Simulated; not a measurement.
KCl in the NiAs structure, relaxed with r2SCAN. K has 6 Cl at 3.15 Å; Cl has 6 K at 3.15 Å.

Space group P6_3/mmc (No. 194). a = 4.340 Å, b = 4.340 Å, c = 7.636 Å, α = 90.00°, β = 90.00°, γ = 120.00°

| atom | site | symmetry | x | y | z |
| --- | --- | --- | --- | --- | --- |
| K | 2a | -3m. | 0.0000 | 0.0000 | 0.0000 |
| Cl | 2c | -6m2 | 0.3333 | 0.6667 | 0.2500 |

5 runs of a plane-wave code on this cell differ in the functional (and in the settings that go with it). Levels are in eV from each run's valence top; v1 is the last filled band, c1 the first empty one.

Run A, mean stress +0.5 GPa (compression positive):
```tsv
point	v5	v3	v1	c1	c2	c3
Γ	-0.28	-0.16	0.00	6.44	8.84	8.88
M	-0.67	-0.47	-0.23	8.16	9.13	9.23
K	-0.72	-0.49	-0.36	9.11	9.11	9.86
A	-0.71	-0.14	-0.14	7.66	7.66	9.45
L	-0.95	-0.44	-0.29	8.81	8.81	9.25
H	-0.73	-0.61	-0.47	9.49	9.49	9.77
```

Run B, mean stress -0.1 GPa (compression positive):
```tsv
point	v5	v3	v1	c1	c2	c3
Γ	-0.28	-0.16	0.00	7.50	9.92	9.94
M	-0.70	-0.48	-0.24	9.20	10.16	10.34
K	-0.74	-0.51	-0.37	10.16	10.16	11.04
A	-0.72	-0.15	-0.15	8.75	8.75	10.54
L	-0.99	-0.45	-0.30	9.86	9.86	10.36
H	-0.76	-0.62	-0.49	10.54	10.54	10.83
```

Run C, mean stress -1.9 GPa (compression positive):
```tsv
point	v5	v3	v1	c1	c2	c3
Γ	-0.29	-0.16	0.00	4.68	7.00	7.16
M	-0.67	-0.46	-0.22	6.41	7.39	7.43
K	-0.72	-0.49	-0.36	7.36	7.36	7.97
A	-0.74	-0.15	-0.15	5.91	5.91	7.63
L	-0.97	-0.44	-0.29	7.04	7.04	7.47
H	-0.74	-0.61	-0.48	7.70	7.70	8.00
```

Run D, mean stress +0.2 GPa (compression positive):
```tsv
point	v5	v3	v1	c1	c2	c3
Γ	-0.29	-0.16	0.00	8.68	11.14	11.24
M	-0.72	-0.49	-0.25	10.48	11.40	11.60
K	-0.76	-0.52	-0.39	11.43	11.43	12.31
A	-0.74	-0.15	-0.15	9.93	9.93	11.83
L	-1.01	-0.46	-0.31	11.15	11.15	11.56
H	-0.78	-0.64	-0.50	11.82	11.82	12.11
```

Run E, mean stress 0.0 GPa (compression positive):
```tsv
point	v5	v3	v1	c1	c2	c3
Γ	-0.27	-0.15	0.00	5.76	7.94	8.13
M	-0.64	-0.45	-0.22	7.31	8.36	8.41
K	-0.69	-0.47	-0.34	8.27	8.27	9.00
A	-0.68	-0.14	-0.14	6.97	6.97	8.56
L	-0.91	-0.42	-0.28	7.94	7.94	8.53
H	-0.70	-0.57	-0.46	8.64	8.64	8.91
```

Q: Match the runs to LDA, r2SCAN, HSE06, DDH-PBE0, r2SCAN0.

A: A is HSE06, B is r2SCAN0, C is LDA, D is DDH-PBE0, E is r2SCAN. In order of the gap: LDA 4.68, r2SCAN 5.76, HSE06 6.44, r2SCAN0 7.50, DDH-PBE0 8.68 eV.

(Calculated; spin-unpolarised; the phase may be known or hypothetical.)

The stress of a hybrid is loosely converged in these runs.

The meshes of the hybrids are coarse, so their gaps aren't converged to the digits shown.

Run times: 9 timed runs behind this (inputs of 4 atoms) took 15 s to 4.7 min of wall time each (median 43 s), on 2 threads of Intel Xeon at 2.5 GHz (Skylake/Cascade Lake). Of these: LDA single point, 15 s; PBE band structure, 19 s; r2SCAN single point, 34 s; r2SCAN relaxation, 43 s; r2SCAN0 single point, 4.1 min; HSE06 single point, 4.7 min. Launch command: `dft run input.yaml --threads 2 --pin off --max-ram 2211MiB --backend cpu --events-out ev --progress --plain --runs-dir out`. The times give a sense of scale, and aren't a controlled comparison. The hosts were shared, so the times are rough. The program was a development build.
